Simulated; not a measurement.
The system is TiAs.

```
Ti As
1.0
     3.58633    0.00000    0.00000
     0.00000    3.58633    0.00000
     0.00000    0.00000    2.80932
Ti As
1 1
Direct
  0.00000 0.00000 0.00000
  0.50000 0.50000 0.00000
```

The cell was built by a generator and needn't be a form met in nature.

- Program: an electronic-structure code
- Task: relaxation of cell and atoms
- Functional: revPBE
- Dispersion: D3(BJ)
- Potentials or basis: built-in PAW
- Cutoff: 420 eV (not typed: the program's choice for these potentials)
- k mesh: 8 × 8 × 9
- Occupations: fermi-dirac, width 0.05 eV
- Spin: no spin polarisation

At the start: volume 18.07 Å³/atom.

**Question.** Where does the relaxation end?

**Answer.** It ends after 5 steps and the volume is 17.72 Å³/atom (-1.9 %); space group P4/mmm (No. 123, to 0.05 Å).

The path:
```tsv
step	energy change (eV)	largest force (eV/Å)	volume (Å³)
1	0.0000	0.0000	36.13
2	-0.0054	0.0000	35.31
3	-0.0055	0.0000	35.45
4	-0.0055	0.0000	35.44
5	-0.0054	0.0000	35.44
```

Final structure:
```
CELL_PARAMETERS angstrom
3.55840 0.00000 0.00000
0.00000 3.55840 0.00000
0.00000 0.00000 2.79904
ATOMIC_POSITIONS crystal
Ti 0.00000 0.00000 0.00000
As 0.50000 0.50000 0.00000
```

Caveat: the plane-wave basis is chosen anew once the cell has moved, so the energies of steps on either side of that aren't comparable; pairwise dispersion overbinds metals, which lowers pressure and volume; the PAW data sets come from PBE, with cores solved anew for the run's functional, which leaves a small shift of forces and pressure.

The revPBE+D3(BJ) cell relaxation behind this (2 atoms in its input) needed 7.8 s of wall time on 2 threads of Arm Neoverse V1, with a peak memory of 0.36 GiB. Launch command: `dft run input.yaml --threads 2 --pin off --max-ram 5632MiB --backend cpu --events-out ev --progress --plain --runs-dir out`. The host was shared with other jobs. The program was a development build.
